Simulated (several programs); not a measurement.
**HfO2 (1T monolayer) from semi-empirical methods to plane-wave DFT**

A free-standing 1T monolayer of HfO2, relaxed with r2SCAN in the unnamed code, was computed with several methods. In-plane lattice: a = 3.232 Å, b = 3.232 Å, γ = 120.0°; thickness between the outer nuclei 1.92 Å. Hf is surrounded by 6 O at 2.10 Å; O is surrounded by 3 Hf at 2.10 Å. Values at 0 K without nuclear motion; spin polarisation is off, and the phase may be a hypothetical one.

```yaml
crystal:
  lattice:
    - [3.23213, 0.00000, 0.00000]
    - [-1.61606, 2.79911, 0.00000]
    - [0.00000, 0.00000, 29.27600]
  atoms:
    - { symbol: Hf, position: [0.00000, 0.00000, 0.30742] }
    - { symbol: O, position: [0.33333, 0.66667, 0.34020] }
    - { symbol: O, position: [0.66667, 0.33333, 0.27464] }
```
Two periodic directions, a and b.

Gaps and times are for a single point on this cell. Times are rough, from shared hosts (AMD EPYC 7R13 Processor; Arm Neoverse V2; NVIDIA H100 80GB HBM3), and each method has its own mesh and cell size. PM6 (MOPAC), PM7 (MOPAC), GFN1-xTB (tblite), GFN2-xTB (tblite) treat a cluster of cells at its zone centre, which samples few k points: where these miss a band edge, the gap comes out too large for that reason alone. Gaps from k meshes are read at a limited set of points (mesh, symmetry points, PBE's band edges), so each method's own least gap may be somewhat smaller. xTB and the PM methods were fitted mostly to molecules, and can miss a solid's gap by electronvolts. Minimal bases can be far off for gaps. Times of the plane-wave ladder aren't listed, since it ran on unlike processors and cards. GLLB-SC's gap includes the derivative discontinuity. d marks a direct gap, i an indirect one (no mark: not told apart), a dash a value that wasn't computed or didn't pass its checks.

| method | kind | gap (eV) | atoms computed | processor time |
| --- | --- | --- | --- | --- |
| PM7 (MOPAC) | semi-empirical | 1.76 | cluster | – |
| GFN1-xTB (tblite) | tight binding | 2.91 | cluster | – |
| GFN2-xTB (tblite) | tight binding | 2.71 | cluster | – |
| PM6 (MOPAC) | semi-empirical | 6.42 | cluster | – |
| light PBE (260 eV and a coarse mesh) | light plane-wave | 4.91 i | 3 | 2.3 s |
| LDA | semilocal | 4.77 i | 3 | – |
| PBE | semilocal | 4.93 i | 3 | – |
| PBE/single zeta (GPAW) | small basis | 4.46 i | 3 | – |
| r2SCAN | semilocal | 5.47 i | 3 | – |
| PBE+SOC | semilocal | 4.92 i | 3 | – |
| GLLB-SC (GPAW) | model potential | 8.05 | 3 | – |
| PBE0 | hybrid | 7.38 i | 3 | – |
| r2SCANh | hybrid | 6.38 i | 3 | – |
| HSE06+SOC | hybrid | 6.60 i | 3 | – |
| HSE06 | hybrid | 6.61 i | 3 | – |
| Hartree-Fock | exact exchange | 13.53 i | 3 | – |

Against HSE06 (6.61 eV) and with closed or daggered gaps left aside, the nearest gap at the points sampled is that of HSE06+SOC (-0.01 eV) and the farthest that of Hartree-Fock (+6.92 eV). HSE06 is only a yardstick of convenience: for gaps this wide it usually falls short of measured ones, so a larger value can be the better one.

Only the rows marked +SOC include spin-orbit coupling.
